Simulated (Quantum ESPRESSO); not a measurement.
# Grüneisen parameters and expansion of PbS (Fm-3m), part 3 of 8

Wanted: mode Grüneisen parameters of PbS and a free-energy fit over volumes.

Quantum ESPRESSO 7.5; DFT PBE, scalar-relativistic, plane waves, GBRV ultrasoft pseudopotentials.

So far. Step 2 (Probe on a coarse mesh): The start is under 2.1 GPa at this level and looks like an insulator or semiconductor on this mesh. Step 3 (Finding the static equilibrium): After the last step pw.x solved the final cell once more on a basis chosen for it, which moves the energy without moving the atoms.

The database entry behind the starting cell differs from later determinations by our own check (about 0.1 % short), so it need not match the best structure at ambient conditions.

### 4. Self-consistent run

A tight ground state at this cell gives the energy of this member; its pressure is the stress at this cutoff, which can carry an offset from the finite basis.

Contents of scf.in:

```
 &control
    calculation='scf',
    prefix='x',
    outdir='./tmp',
    pseudo_dir='./pseudo',
    tprnfor=.true.,
    tstress=.true.,
 /
 &system
    ibrav=0,
    nat=2,
    ntyp=2,
    ecutwfc=40.0,
    ecutrho=240.0,
    occupations='fixed',
    nbnd=12,
 /
 &electrons
    conv_thr=1.0d-12,
    mixing_beta=0.7,
    electron_maxstep=100,
 /
ATOMIC_SPECIES
 Pb    207.2000  Pb.upf
 S      32.0600  S.upf
CELL_PARAMETERS angstrom
     0.000000000    3.002294932    3.002294932
     3.002294932    0.000000000    3.002294932
     3.002294932    3.002294932    0.000000000
ATOMIC_POSITIONS crystal
 Pb     0.000000000   0.000000000   0.000000000
 S      0.500000000   0.500000000   0.500000000
K_POINTS automatic
 10 10 10 0 0 0
```

Launch:

```
> OMP_NUM_THREADS=1 mpirun -n 4 pw.x -nk 4 -in scf.in > scf.out
```

The log of the run:

```text
[banner, memory and clock lines left out]
Program PWSCF v.7.5

     Message from routine setup:
     using ibrav=0 with symmetry is DISCOURAGED, use correct ibrav instead

     G-vector sticks info

     bravais-lattice index     =            0
     lattice parameter (alat)  =       8.0236  a.u.
     unit-cell volume          =     365.2470 (a.u.)^3
     number of atoms/cell      =            2
     number of atomic types    =            2
     number of electrons       =        20.00
     number of Kohn-Sham states=           12
     kinetic-energy cutoff     =      40.0000  Ry
     charge density cutoff     =     240.0000  Ry
     scf convergence threshold =      1.0E-12
     mixing beta               =       0.7000
     number of iterations used =            8  plain     mixing
     Exchange-correlation=  SLA  PW   PBX  PBC
                           (   1   4   3   4   0   0   0)

     celldm(1)=   8.023562  celldm(2)=   0.000000  celldm(3)=   0.000000
     celldm(4)=   0.000000  celldm(5)=   0.000000  celldm(6)=   0.000000

     crystal axes: (cart. coord. in units of alat)
               a(1) = (   0.000000   0.707107   0.707107 )
               a(2) = (   0.707107   0.000000   0.707107 )
               a(3) = (   0.707107   0.707107   0.000000 )

     reciprocal axes: (cart. coord. in units 2 pi/alat)
               b(1) = ( -0.707107  0.707107  0.707107 )
               b(2) = (  0.707107 -0.707107  0.707107 )
               b(3) = (  0.707107  0.707107 -0.707107 )

     PseudoPot. # 1 for Pb read from file:
     ./pseudo/Pb.upf
     Pseudo is Ultrasoft + core correction, Zval = 14.0
     Using radial grid of  899 points,  6 beta functions with:
                l(1) =   0
                l(2) =   0
                l(3) =   1
                l(4) =   1
                l(5) =   2
                l(6) =   2
     Q(r) pseudized with  6 coefficients,  rinner =    1.000   1.000   1.000
                                                       1.000   1.000

     PseudoPot. # 2 for S  read from file:
     ./pseudo/S.upf
     Pseudo is Ultrasoft + core correction, Zval =  6.0
     Using radial grid of  907 points,  6 beta functions with:
                l(1) =   0
                l(2) =   0
                l(3) =   1
                l(4) =   1
                l(5) =   2
                l(6) =   2
     Q(r) pseudized with  8 coefficients,  rinner =    1.300   1.300   1.300
                                                       1.300   1.300

     atomic species   valence    mass     pseudopotential
     Pb               14.00   207.20000     Pb( 1.00)
     S                 6.00    32.06000     S ( 1.00)

     48 Sym. Ops., with inversion, found

   Cartesian axes

     site n.     atom                  positions (alat units)
         1        Pb     tau(   1) = (   0.0000000   0.0000000   0.0000000  )
         2        S      tau(   2) = (   0.7071068   0.7071068   0.7071068  )

     number of k points=    47
                       cart. coord. in units 2pi/alat
        k(    1) = (   0.0000000   0.0000000   0.0000000), wk =   0.0020000
        k(    2) = (   0.0707107   0.0707107  -0.0707107), wk =   0.0160000
        k(    3) = (   0.1414214   0.1414214  -0.1414214), wk =   0.0160000
        k(    4) = (   0.2121320   0.2121320  -0.2121320), wk =   0.0160000
        k(    5) = (   0.2828427   0.2828427  -0.2828427), wk =   0.0160000
        k(    6) = (  -0.3535534  -0.3535534   0.3535534), wk =   0.0080000
        k(    7) = (   0.1414214  -0.0000000   0.0000000), wk =   0.0120000
        k(    8) = (   0.2121320   0.0707107  -0.0707107), wk =   0.0480000
        k(    9) = (   0.2828427   0.1414214  -0.1414214), wk =   0.0480000
        k(   10) = (   0.3535534   0.2121320  -0.2121320), wk =   0.0480000
        k(   11) = (  -0.2828427  -0.4242641   0.4242641), wk =   0.0480000
        k(   12) = (  -0.2121320  -0.3535534   0.3535534), wk =   0.0480000
        k(   13) = (  -0.1414214  -0.2828427   0.2828427), wk =   0.0480000
        k(   14) = (  -0.0707107  -0.2121320   0.2121320), wk =   0.0480000
        k(   15) = (   0.0000000  -0.1414214   0.1414214), wk =   0.0240000
        k(   16) = (   0.2828427  -0.0000000   0.0000000), wk =   0.0120000
[...]
k(   40) = (   0.0000000  -0.2828427   0.4242641), wk =   0.0480000
        k(   41) = (  -0.1414214  -0.5656854   0.7071068), wk =   0.0480000
        k(   42) = (  -0.0707107  -0.4949747   0.6363961), wk =   0.0960000
        k(   43) = (   0.0000000  -0.4242641   0.5656854), wk =   0.0480000
        k(   44) = (  -0.7071068   0.1414214   0.0000000), wk =   0.0240000
        k(   45) = (  -0.1414214  -0.4242641   0.7071068), wk =   0.0480000
        k(   46) = (  -0.0707107  -0.3535534   0.6363961), wk =   0.0480000
        k(   47) = (  -0.7071068   0.2828427   0.0000000), wk =   0.0240000

     Dense  grid:    22995 G-vectors     FFT dimensions: (  40,  40,  40)

     Smooth grid:    12387 G-vectors     FFT dimensions: (  36,  36,  36)

     Check: negative core charge=   -0.000005

     Initial potential from superposition of free atoms

     starting charge      19.9976, renormalised to      20.0000

     negative rho (up, down):  1.664E-02 0.000E+00
     Starting wfcs are   13 randomized atomic wfcs

     per-process dynamical memory:    36.0 Mb

     Self-consistent Calculation

     iteration #  1     ecut=    40.00 Ry     beta= 0.70
     Davidson diagonalization with overlap
     ethr =  1.00E-02,  avg # of iterations =  2.2

     Threshold (ethr) on eigenvalues was too large:
     Diagonalizing with lowered threshold

     Davidson diagonalization with overlap
     ethr =  7.14E-04,  avg # of iterations =  1.3

     negative rho (up, down):  1.534E-02 0.000E+00

     total energy              =    -188.27538217 Ry
     estimated scf accuracy    <       0.13872788 Ry

     iteration #  2     ecut=    40.00 Ry     beta= 0.70
     Davidson diagonalization with overlap
     ethr =  6.94E-04,  avg # of iterations =  2.9

     negative rho (up, down):  1.593E-02 0.000E+00

     total energy              =    -188.31045733 Ry
     estimated scf accuracy    <       0.12476657 Ry

     iteration #  3     ecut=    40.00 Ry     beta= 0.70
     Davidson diagonalization with overlap
     ethr =  6.24E-04,  avg # of iterations =  2.0

     negative rho (up, down):  1.580E-02 0.000E+00

     total energy              =    -188.33540218 Ry
     estimated scf accuracy    <       0.00054824 Ry

     iteration #  4     ecut=    40.00 Ry     beta= 0.70
     Davidson diagonalization with overlap
     ethr =  2.74E-06,  avg # of iterations =  6.4

[...]
ethr =  1.00E-13,  avg # of iterations =  5.7

     negative rho (up, down):  1.598E-02 0.000E+00

     total energy              =    -188.33578092 Ry
     estimated scf accuracy    <          1.3E-12 Ry

     iteration # 16     ecut=    40.00 Ry     beta= 0.70
     Davidson diagonalization with overlap
     ethr =  1.00E-13,  avg # of iterations =  1.0

     negative rho (up, down):  1.598E-02 0.000E+00

     End of self-consistent calculation

          k = 0.0000 0.0000 0.0000 (  1471 PWs)   bands (ev):

    -8.7193  -8.7193  -8.7193  -8.7001  -8.7001  -5.2151   1.9492   6.0638
     6.0638   6.0638  13.1559  13.1559

          k = 0.0707 0.0707-0.0707 (  1534 PWs)   bands (ev):

    -8.7188  -8.7171  -8.7171  -8.7011  -8.7011  -5.1344   1.6875   6.0888
     6.0888   6.2575  12.3288  12.6542

          k = 0.1414 0.1414-0.1414 (  1540 PWs)   bands (ev):

    -8.7177  -8.7164  -8.7164  -8.6983  -8.6983  -4.9036   1.0539   6.1619
     6.1619   6.6985  11.0228  11.7351

          k = 0.2121 0.2121-0.2121 (  1552 PWs)   bands (ev):

    -8.7221  -8.7221  -8.7166  -8.6884  -8.6884  -4.5652   0.3054   6.2711
     6.2711   7.1907   9.8819  10.8900

          k = 0.2828 0.2828-0.2828 (  1549 PWs)   bands (ev):

    -8.7279  -8.7279  -8.7159  -8.6791  -8.6791  -4.2215  -0.3257   6.3804
     6.3804   7.6657   9.0017  10.3039

          k =-0.3536-0.3536 0.3536 (  1538 PWs)   bands (ev):

    -8.7302  -8.7302  -8.7157  -8.6755  -8.6755  -4.0629  -0.5865   6.4287
     6.4287   8.0162   8.5117  10.0917

          k = 0.1414-0.0000 0.0000 (  1531 PWs)   bands (ev):

    -8.7213  -8.7145  -8.7145  -8.7065  -8.6980  -5.1068   1.6368   5.9397
     5.9397   6.5757  11.6187  12.9296

          k = 0.2121 0.0707-0.0707 (  1541 PWs)   bands (ev):

    -8.7219  -8.7159  -8.7109  -8.7068  -8.6946  -4.9242   1.1993   5.8618
     5.9169   6.9684  10.5879  12.2895

          k = 0.2828 0.1414-0.1414 (  1559 PWs)   bands (ev):

    -8.7271  -8.7180  -8.7140  -8.6982  -8.6859  -4.6183   0.5494   5.8819
     6.0011   7.1935   9.8296  11.4449

          k = 0.3536 0.2121-0.2121 (  1569 PWs)   bands (ev):

    -8.7344  -8.7202  -8.7153  -8.6891  -8.6776  -4.2679  -0.0916   6.0042
     6.0363   7.2430   9.4161  10.8887

          k =-0.2828-0.4243 0.4243 (  1548 PWs)   bands (ev):

    -8.7369  -8.7249  -8.7135  -8.6822  -8.6750  -4.0324  -0.4784   5.9059
     6.1984   7.3714   9.1278  10.4607

          k =-0.2121-0.3536 0.3536 (  1551 PWs)   bands (ev):

    -8.7337  -8.7258  -8.7134  -8.6802  -8.6798  -4.0861  -0.4016   5.7066
     6.3883   7.5930   8.9685  10.2363

          k =-0.1414-0.2828 0.2828 (  1562 PWs)   bands (ev):

    -8.7264  -8.7224  -8.7148  -8.6903  -8.6836  -4.3837   0.0855   5.5884
     6.4745   7.5451   9.3030  10.4118

          k =-0.0707-0.2121 0.2121 (  1557 PWs)   bands (ev):

    -8.7185  -8.7168  -8.7158  -8.7025  -8.6908  -4.7328   0.7408   5.6165
     6.4184   7.1641  10.1685  10.9868

          k = 0.0000-0.1414 0.1414 (  1546 PWs)   bands (ev):

    -8.7189  -8.7145  -8.7138  -8.7065  -8.6974  -5.0028   1.3398   5.8033
     6.2671   6.6627  11.3099  11.8305

          k = 0.2828-0.0000 0.0000 (  1555 PWs)   bands (ev):

    -8.7294  -8.7267  -8.7017  -8.7017  -8.6924  -4.7920   1.0947   5.6219
     5.6219   7.0050  10.1956  12.8258

          k = 0.3536 0.0707-0.0707 (  1555 PWs)   bands (ev):

[...]
k = 0.4243 0.1414-0.1414 (  1573 PWs)   bands (ev):

[...]
k =-0.2121-0.4950 0.4950 (  1561 PWs)   bands (ev):

[...]
k =-0.1414-0.4243 0.4243 (  1559 PWs)   bands (ev):

[...]
k =-0.0707-0.3536 0.3536 (  1556 PWs)   bands (ev):

[...]
k = 0.0000-0.2828 0.2828 (  1554 PWs)   bands (ev):

[...]
k = 0.4243 0.0000-0.0000 (  1572 PWs)   bands (ev):

[...]
k = 0.4950 0.0707-0.0707 (  1565 PWs)   bands (ev):

[...]
k =-0.1414-0.5657 0.5657 (  1570 PWs)   bands (ev):

[...]
k =-0.0707-0.4950 0.4950 (  1563 PWs)   bands (ev):

[...]
k =-0.0000-0.4243 0.4243 (  1564 PWs)   bands (ev):

[...]
k = 0.5657-0.0000 0.0000 (  1584 PWs)   bands (ev):

[...]
k =-0.0707-0.6364 0.6364 (  1576 PWs)   bands (ev):

[...]
k = 0.0000-0.5657 0.5657 (  1558 PWs)   bands (ev):

[...]
k =-0.7071 0.0000 0.0000 (  1588 PWs)   bands (ev):

[...]
k = 0.2828 0.1414 0.0000 (  1549 PWs)   bands (ev):

[...]
k = 0.3536 0.2121-0.0707 (  1559 PWs)   bands (ev):

[...]
k =-0.2828-0.4243 0.5657 (  1561 PWs)   bands (ev):

[...]
k =-0.2121-0.3536 0.4950 (  1558 PWs)   bands (ev):

[...]
k = 0.4243 0.1414-0.0000 (  1561 PWs)   bands (ev):

[...]
k =-0.2121-0.4950 0.6364 (  1562 PWs)   bands (ev):

[...]
k =-0.1414-0.4243 0.5657 (  1557 PWs)   bands (ev):

[...]
k =-0.0707-0.3536 0.4950 (  1562 PWs)   bands (ev):

[...]
k = 0.0000-0.2828 0.4243 (  1568 PWs)   bands (ev):

    -8.7502  -8.7129  -8.7116  -8.6865  -8.6862  -4.0884   0.0654   4.6199
     5.7614   7.1221   9.8104  11.0939

          k =-0.1414-0.5657 0.7071 (  1567 PWs)   bands (ev):

    -8.7993  -8.7324  -8.6889  -8.6748  -8.6720  -3.8507   0.4966   4.0236
     4.7597   5.6212  12.0552  12.2336

          k =-0.0707-0.4950 0.6364 (  1566 PWs)   bands (ev):

    -8.7974  -8.7245  -8.6930  -8.6819  -8.6692  -3.7087   0.3212   3.6769
     4.6316   6.1370  11.3259  12.3443

          k = 0.0000-0.4243 0.5657 (  1564 PWs)   bands (ev):

    -8.7830  -8.7126  -8.6987  -8.6933  -8.6724  -3.7088   0.0905   3.7922
     4.8184   6.6816  10.5025  12.1381

          k =-0.7071 0.1414 0.0000 (  1572 PWs)   bands (ev):

    -8.8153  -8.7341  -8.6836  -8.6741  -8.6666  -3.6779   0.6366   3.3029
     4.6488   5.5028  12.1788  12.4601

          k =-0.1414-0.4243 0.7071 (  1562 PWs)   bands (ev):

    -8.7804  -8.7151  -8.7038  -8.6879  -8.6722  -3.7758   0.1357   4.2923
     4.3426   6.8722  10.3668  12.4185

          k =-0.0707-0.3536 0.6364 (  1574 PWs)   bands (ev):

    -8.7835  -8.7078  -8.7029  -8.6976  -8.6693  -3.6930   0.1265   4.0712
     4.1671   7.1013  10.1464  12.5277

          k =-0.7071 0.2828 0.0000 (  1572 PWs)   bands (ev):

    -8.7941  -8.7161  -8.6957  -8.6932  -8.6666  -3.6549   0.2891   3.6667
     4.1734   6.7945  10.6478  12.4917

     highest occupied, lowest unoccupied level (ev):     8.0162    8.5117

!    total energy              =    -188.33578092 Ry
     estimated scf accuracy    <          4.2E-13 Ry

     The total energy is the sum of the following terms:
     one-electron contribution =     -38.84936057 Ry
     hartree contribution      =      32.19330699 Ry
     xc contribution           =     -71.80400749 Ry
     ewald contribution        =    -109.87571986 Ry

     convergence has been achieved in  16 iterations

     negative rho (up, down):  1.598E-02 0.000E+00

     Forces acting on atoms (cartesian axes, Ry/au):

     atom    1 type  1   force =    -0.00000000    0.00000000    0.00000000
     atom    2 type  2   force =    -0.00000000   -0.00000000    0.00000000

     Total force =     0.000000     Total SCF correction =     0.000000

     Computing stress (Cartesian axis) and pressure

     negative rho (up, down):  1.598E-02 0.000E+00
          total   stress  (Ry/bohr**3)                   (kbar)     P=       -0.08
  -0.00000058   0.00000000  -0.00000000           -0.08        0.00       -0.00
   0.00000000  -0.00000058   0.00000000            0.00       -0.08        0.00
  -0.00000000   0.00000000  -0.00000058           -0.00        0.00       -0.08

     XML data file, charge density, pseudopotentials, collected wavefunctions
```

It took 12 s on 4 MPI ranks of Arm Neoverse V1, shared host.

This step gave:

| Property | Result |
| --- | --- |
| pressure | -0.008 GPa |

On a basis chosen for the relaxed cell the pressure is -0.008 GPa, small enough for phonons.

[end of part 3 of 8]

[Logs are printed without paths, hosts, clocks, repeated set-up lines and the standing remarks that a program may print on its own settings, such as how far it seeks lower states.]

[Hosts, paths, dates, database ids (printed as entryN), source tags and the programs' standing remarks are cut or masked in the printed files.]

[A step with changed settings may run another functional than the one named; its input shows which.]

[Of the runs on displaced cells, only some may be shown.]
